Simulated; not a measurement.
**BaMgF4: the band gap up the ladder of functionals**

One table from this session's results is given with a row withheld; the runs are named, their logs left out.

The runs shown are made with an electronic-structure code. PAW datasets, plane waves. Simulation only: spin-unpolarised, and no claim that this is the phase found in nature.

### Starting point

The cell was relaxed beforehand with r2SCAN.

The symmetry is P4/mmm (No. 123, tetragonal); a = 3.835 Å, c = 5.926 Å in the conventional setting, 14.52 Å³ an atom. Near Ba stand 8 F at 2.59 Å; near F stand 2 Mg at 2.27 Å and 1 F at 2.44 Å and 2 Ba at 2.59 Å; near Mg stand 8 F at 2.27 Å.

As a file:

```
Ba F Mg
1.0
     3.83497    0.00000    0.00000
     0.00000    3.83497    0.00000
     0.00000    0.00000    5.92552
Ba F Mg
1 4 1
Cartesian
  0.0000 0.0000 0.0000
  0.0000 1.9175 4.1838
  0.0000 1.9175 1.7417
  1.9175 0.0000 1.7417
  1.9175 0.0000 4.1838
  1.9175 1.9175 2.9628
```

The first run:

The input, input.yaml:

```yaml
crystal:
  lattice:
    - [3.8349722124, 0.0, 0.0]
    - [0.0, 3.8349722124, 0.0]
    - [0.0, 0.0, 5.925524516]
  atoms:
    - { symbol: Ba, position: [0.0, 0.0, 0.0] }
    - { symbol: F, position: [0.0, 0.5, 0.7060634748] }
    - { symbol: F, position: [0.0, 0.5, 0.2939365252] }
    - { symbol: Mg, position: [0.5, 0.5, 0.5] }
    - { symbol: F, position: [0.5, 0.0, 0.2939365252] }
    - { symbol: F, position: [0.5, 0.0, 0.7060634748] }
kpoints:
  mp_grid: { grid: [6, 6, 4] }
  band_path:
    path:
      - [[0.0, 0.0, 0.0], [4.490054165991e-52, 0.5, 0.0], [0.5, 0.5, 0.0], [0.0, 0.0, 0.0], [0.0, 0.0, 0.5], [4.490054165991e-52, 0.5, 0.5], [0.5, 0.5, 0.5], [0.0, 0.0, 0.5]]
      - [[4.490054165991e-52, 0.5, 0.0], [4.490054165991e-52, 0.5, 0.5]]
      - [[0.5, 0.5, 0.0], [0.5, 0.5, 0.5]]
    npoints: 10
hamiltonian:
  xc: pbe
scf:
  occupations: { method: fermi_dirac, width: 0.02 }
  n_extra_bands: 5
output:
  forces: true
  stress: true
  eigenvalues: true
```

Run with:

```
> dft run input.yaml --threads 4 --pin off --max-ram 6451MiB --backend cpu --events-out ev --progress --plain --runs-dir out
```

Among the steps run: PBE band path; r2SCAN; HSE06; PBE+SOC; PBE0 at the same geometry.

One of the session's tables, all rows but one given; the rest of the session is left out.

```
  level  gap (eV)
    PBE      5.13
 r2SCAN         ?
  HSE06      7.05
PBE+SOC      5.11
   PBE0      7.82
```

Estimate the missing values for r2SCAN.

As computed: gap (eV): 5.68. In the column «gap (eV)» it lies between PBE (5.13) and HSE06 (7.05).

Meshes: PBE 6×6×4, r2SCAN 6×6×4, HSE06 4×4×4, PBE+SOC 6×6×4, PBE0 4×4×4

What this shows: The gap runs from 5.11 eV (PBE+SOC) to 7.82 eV (PBE0). Against HSE06, PBE is short by 1.92 eV, at 73 % of it, and r2SCAN 81 %. PBE0 lies 0.77 eV above HSE06, which differs from it by screening the long-range exchange.

Limits of these values: Warnings in the runs' records: stress scf threshold loose, stress exchange threshold loose.

Time and hardware: 5 timed runs behind this (inputs of 6 atoms) took 2.7 to 46 s of wall time each (median 14 s), on 4 threads of Arm Neoverse V1. Of these: PBE band structure, 2.7 s; r2SCAN single point, 4 s; PBE0 single point, 45 s; HSE06 single point, 46 s. The times give a sense of scale, and aren't a controlled comparison. The hosts were shared with other jobs. The program was a development build.
